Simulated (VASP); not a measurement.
Runs of VASP 6.6.1 on PrO. The structure is cubic, space group Fm-3m (No. 225). The conventional cell has a = 4.812 Å, b = 4.812 Å, c = 4.812 Å, α = 90.00°, β = 90.00°, γ = 90.00°. Pr (site symmetry m-3m) is surrounded by 6 O at 2.41 Å. O (site symmetry m-3m) is surrounded by 6 Pr at 2.41 Å. The cell comes from a database or a generator and needn't be the stable form of this composition.

| level | spin | U | fixed moment (μB) | gap on the mesh (eV) | pressure (GPa) | moment (μB) |
| --- | --- | --- | --- | --- | --- | --- |
| PBE+U | collinear, ferromagnetic start | Pr f U = 4 eV | 1 | - | (a) | 1.00 |
| PBE+U | collinear, ferromagnetic start | Pr f U = 4 eV | - | none | 32.0 | 2.40 |
| PBE | collinear, ferromagnetic start | - | - | none | 19.5 | 2.24 |
| PBE+U | collinear, random start | Pr f U = 4 eV | - | none | 32.1 | 2.40 |

Alike in all rows: task single point; potentials or basis VASP PAW PBE potentials, release 64 (Pr, O); cell as given; k mesh 7 × 7 × 7; cutoff (eV) 520; smearing gaussian 0.05 eV.

Q: Estimate the missing entries.

A: (a) 23.2.

Caveats: the magnetic or orbital state may not be the lowest; spin-orbit coupling is left out, which moves the levels of the heavy elements; the pressure on the cell as given is tens of GPa (some runs); the total moment is fixed, so each spin has its own Fermi level (some runs); so large a pressure means that the cell lies far from this level's equilibrium, or that cutoff or potentials fall short (some runs); without U or exact exchange the f levels are misplaced, which can close gaps and shift moments and volumes (some runs).

A k mesh can miss the band edges, and the runs leave out spin-orbit coupling on Pr.

A gap of «none» marks a metal or a gap under the smearing width.

Wall-clock times with 2 atoms in the input: PBE+U single point (3 runs), 42 to 56 s each; PBE single point, 3.3 min. They ran on one MPI rank of Intel Xeon 6975P-C (Granite Rapids). Launch command: `mpirun -np 1 vasp_std > vasp.out`. Each time covers all that its run computed. The hosts were shared with other jobs.
